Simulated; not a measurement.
The calculation used DFT PBE, scalar-relativistic, plane waves, PAW, and for the lanthanide a 4f-in-core norm-conserving potential. All cells share a 660 eV cutoff and Γ-centred k meshes spaced at most about 0.3 Å⁻¹ (about 0.25 or finer for metals, 2π included). No spin polarisation in the final relaxations.

Temperature and zero-point effects are left out. All come from trial cells, and lower structures may exist.

**Question.** Order these relaxed structures of NdBeF2 by energy, lowest first, with the energy over the lowest of them.
1. Space group P4/mmm (No. 123), tetragonal, a = 3.940 Å, c = 4.591 Å. Nd has 2 F at 2.30 Å and 4 F at 2.79 Å; Be has 2 F at 2.30 Å and 4 F at 2.79 Å (long against the sum of covalent radii); F on its first site is surrounded by 2 Nd at 2.30 Å and 4 Be at 2.79 Å; F on its second site is surrounded by 2 Be at 2.30 Å and 4 Nd at 2.79 Å.
2. Space group P6/mmm (No. 191), hexagonal, a = 4.181 Å, c = 6.192 Å. Around Nd lie 6 F at 2.41 Å and 2 Be at 3.10 Å; around Be lie 2 Nd at 3.10 Å; F is surrounded by 3 Nd at 2.41 Å and 3 F at 2.41 Å.
3. Space group P6/mmm (No. 191), hexagonal, a = 3.704 Å, c = 7.704 Å. Around Nd lie 2 F at 2.39 Å; Be is surrounded by 2 F at 1.46 Å; F has 1 Be at 1.46 Å and 1 Nd at 2.39 Å.
4. Space group P4/mmm (No. 123), tetragonal, a = 4.521 Å, c = 4.664 Å. Nd has 4 F at 2.26 Å; around Be lie 8 F at 3.25 Å (long against the sum of covalent radii); F has 2 Nd at 2.26 Å, 4 F at 3.20 Å and 4 Be at 3.25 Å.

**Answer.** 2 (0 meV/atom), 3 (80 meV/atom), 4 (183 meV/atom), 1 (456 meV/atom). Forms: 2 P6/mmm; 3 P6/mmm; 4 P4/mmm; 1 Nd and Be ordered on rock salt sites, P4/mmm. Counting F atoms around Be and Nd (those within 1.25 times the shortest such distance or 1.15 times the sum of covalent radii, 1.27 where that leaves under three; a plus sign parts nearer from farther groups; the shortest distance is added where it exceeds 1.18 times the sum of covalent radii): cell 2 has Nd 6, Be 12 from 3.9 Å; cell 3 has Nd 2, Be 2; cell 4 has Nd 4, Be 8 from 3.2 Å; cell 1 has Nd 2+4, Be 2+4 from 2.3 Å.

In P6/mmm at 23.4 Å³/atom, P6/mmm at 22.9 Å³/atom, P4/mmm at 23.8 Å³/atom, P4/mmm at 17.8 Å³/atom an odd number of valence electrons (the lanthanide is held trivalent, its 4f shell in the core) allows no gap without spin; another valence of the lanthanide, a larger cell or a magnetic state could open one. A magnetic state wasn't ruled out in cells without spin, among them P6/mmm at 22.9 Å³/atom. Cells relaxed within their symmetry can be saddle points. Some candidate types were left out of the draw beforehand, so a known form may be missing.

The lanthanide is trivalent by construction, without f bands, f moments or other valences.

Time and hardware: 4 of the runs behind this (PBE cell relaxation; inputs of 4 atoms) needed 1.9 to 9.7 min of wall time each, on one thread of Intel Xeon at 2.5 GHz (Skylake/Cascade Lake). Launch command: `dft run input.yaml --threads 1 --pin off --max-ram 2560MiB --backend cpu --events-out ev --progress --plain --runs-dir out`. The hosts were shared, and the program was a development build.
